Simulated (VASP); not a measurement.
Write the native input for VASP 6.6.1 that does the following.

| Quantity | Value |
| --- | --- |
| Task | electric field gradients |
| Functional | LDA |
| Potentials or basis | VASP PAW LDA potentials, release 64 (Ru_pv, Si) |
| Cutoff | 520 eV |
| k mesh | 11 × 11 × 11 |
| Occupations | fermi-dirac, width 0.08 eV |
| Spin | no spin polarisation |
| Dipole correction | no |
| Further INCAR settings | ALGO = Normal; EDIFF = 1e-08; NBANDS = 16 |

The structure of SiRu lies in POSCAR:

```
SiRu
1.0
    0.0000000000      2.6574102398      2.6574102398
    2.6574102398      0.0000000000      2.6574102398
    2.6574102398      2.6574102398      0.0000000000
Ru Si
1 1
Direct
    0.0000000000      0.0000000000      0.0000000000
    0.2500000000      0.2500000000      0.2500000000
```

The cell comes from a database or a generator and needn't be the stable form of this composition.

One way to write it, as run:

INCAR

```
SYSTEM = SiRu
ALGO = Normal
EDIFF = 1E-8
ENCUT = 520
GGA = CA
ISIF = 2
ISMEAR = -1
LASPH = .True.
LCHARG = .False.
LEFG = .True.
LREAL = .False.
LWAVE = .False.
NBANDS = 16
NELM = 60
PREC = Accurate
SIGMA = 0.08
```

KPOINTS

```
k-points
0
Gamma
  11 11 11
  0 0 0
```

Potentials or basis: VASP PAW LDA potentials, release 64 (Ru_pv, Si).

Command:

```sh
$ cat potpaw_LDA.64/Ru_pv/POTCAR potpaw_LDA.64/Si/POTCAR > POTCAR
$ mpirun -np 1 vasp_std > vasp.out
```

Results of the run:

```json
{"Pressure": "-6.5 GPa", "Band gap on the k mesh": "0.33 eV, indirect (least direct gap 0.68 eV)"}
```

Caveat: an odd mesh through Γ misses points on the zone boundary, where band edges often lie.

It took 23 s on 1 thread of Intel(R) Xeon(R) Platinum 8488C (Sapphire Rapids), with other jobs on the host, peak memory 0.15 GiB.
